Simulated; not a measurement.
## Cd3O2: from a guess to a relaxed structure

Theory: DFT PBE, scalar-relativistic, plane waves, PAW. Cutoff 420 eV, Gaussian smearing, Γ-centred meshes. Cell and atoms relax first on a coarse mesh, the cell is then made exact in the group found at 0.06 to 0.08 Å, and last on a converged mesh; the steps can't lower the symmetry of their start. No spin polarisation.

The guess for Cd3O2 was proposed by analogy with related compounds (I4/mmm, No. 139). Its size is a guess.

Space group I4/mmm (No. 139). a = 3.370 Å, b = 3.370 Å, c = 15.150 Å, α = 90.00°, β = 90.00°, γ = 90.00°
```
atom  site  symmetry       x       y       z
  Cd    4e       4mm  0.5000  0.5000  0.1710
  Cd    2a     4/mmm  0.0000  0.0000  0.0000
   O    4e       4mm  0.0000  0.0000  0.1710
```

Formation energies are uncorrected and refer to the elements' standard structures at the same level (O₂ as a molecule).

Question: Which structure results?

Answer: The symmetry stays I4/mmm (No. 139). The volume per atom shrinks by 2.0 %, from 17.2 to 16.9 Å³. The shortest distance goes from 2.38 Å (Cd–O) to 2.31 Å (Cd–O). Conventional cell: a = 3.268 Å, c = 15.780 Å. Cd on a site of symmetry 4mm has 5 O at 2.31–2.45 Å and 12 Cd at 3.27–3.55 Å; around Cd on a site of symmetry 4/mmm lie 2 O at 2.74 Å, 4 Cd at 3.27 Å and 8 Cd at 3.55 Å; O is surrounded by 5 Cd at 2.31–2.45 Å and 1 Cd at 2.74 Å.

```
Cd O
1.0
    -1.63411    1.63411    7.88987
     1.63411   -1.63411    7.88987
     1.63411    1.63411   -7.88987
Cd O
3 2
Direct
  0.67113 0.67113 0.00000
  0.32887 0.32887 0.00000
  0.00000 0.00000 0.00000
  0.17380 0.17380 0.00000
  0.82620 0.82620 0.00000
```

Question: How does it come out in energy, and is it a metal?

Answer:

| Item | Value |
| --- | --- |
| Energy over the elements | −0.67 eV/atom |
| Gap on the 14×14×14 mesh of the 5-atom cell | 0 eV (a metal) |

The last run used Gaussian smearing of 0.10 eV. Symmetry constrained the relaxation, so the result can be a saddle point. Another cell of the same search, in R-3m, lies 98 meV/atom lower, so this cell isn't the stable form at this level.

Wall times with 5 atoms in the input, where recorded: PBE single point (2 runs), 42 to 43 s each; PBE cell relaxation (3 runs), 40 s to 2.9 min each. They ran on one thread of Arm Neoverse V2. Launch command: `dft run input.yaml --threads 1 --pin off --max-ram 2560MiB --backend cpu --events-out ev --progress --plain --runs-dir out`. The times give a sense of scale, and aren't a controlled comparison. The hosts were shared, so the times are rough. The program was a development build.
